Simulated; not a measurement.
This guess for SiN is about to be relaxed.

```
CELL_PARAMETERS angstrom
3.57000 0.00000 0.00000
0.00000 8.55000 0.00000
0.00000 0.00000 3.17000
ATOMIC_POSITIONS crystal
Si 0.87500 0.87900 0.00000
Si 0.37500 0.62100 0.50000
Si 0.12500 0.12100 0.00000
Si 0.62500 0.37900 0.50000
N 0.00500 0.64500 0.00000
N 0.50500 0.85500 0.50000
N 0.99500 0.35500 0.00000
N 0.49500 0.14500 0.50000
```

Theory: DFT PBE, scalar-relativistic, plane waves, PAW. Cutoff 420 eV, Gaussian smearing, Γ-centred meshes. Cell and atoms relax first on a coarse mesh, the cell is then made exact in the group found at 0.06 to 0.08 Å, and last on a converged mesh; the steps can't lower the symmetry of their start. No spin polarisation.

A guess keeps its type if space group and coordination stay and the shape of the cell changes little (axis ratios within about 15 %, angles within 6°); the volume may change.

Question: Does it keep its structure type, or change into something else?

Answer: It doesn't keep its type. The symmetry stays Pnnm (No. 58). The volume per atom grows by 5.4 %, from 12.1 to 12.8 Å³. The shortest distance goes from 2.05 Å (Si–N) to 1.75 Å (Si–N). Counting neighbours within 15 % of an atom's shortest distance, the start has N 3, Si 4 and the end N 3, Si 3. In detail, at the end Si has 3 N at 1.75–1.76 Å and 1 Si at 2.37 Å; N is surrounded by 3 Si at 1.75–1.76 Å.

Space group Pnnm (No. 58). a = 4.830 Å, b = 7.274 Å, c = 2.904 Å, α = 90.00°, β = 90.00°, γ = 90.00°
```
atom  site  symmetry       x       y       z
  Si    4g       ..m  0.9628  0.8389  0.0000
   N    4g       ..m  0.2838  0.7243  0.0000
```

The zero of energy is the elements' standard structures at the same level (N₂ as a molecule); no fitted shifts are applied.

Question: At what energy does it end?

Answer: −0.813 eV/atom. It lies below the elements, which doesn't yet make it stable against other compounds or structures.

The last run used a 6×4×10 mesh (in the run's order of axes) for its 8-atom cell and Gaussian smearing of 0.02 eV. A later test with randomly moved atoms came back to the same energy, though modes that don't fit the test's cell weren't probed.

Cost: 3 of the runs behind this (inputs of 8 atoms; 1 unconverged or failed) lasted 66 s to 3.3 min of wall time each, on one thread of AMD EPYC (Zen 3). Launch command: `dft run input.yaml --threads 1 --pin off --max-ram 2560MiB --backend cpu --events-out ev --progress --plain --runs-dir out`. The hosts were shared with other jobs. The program was a development build.
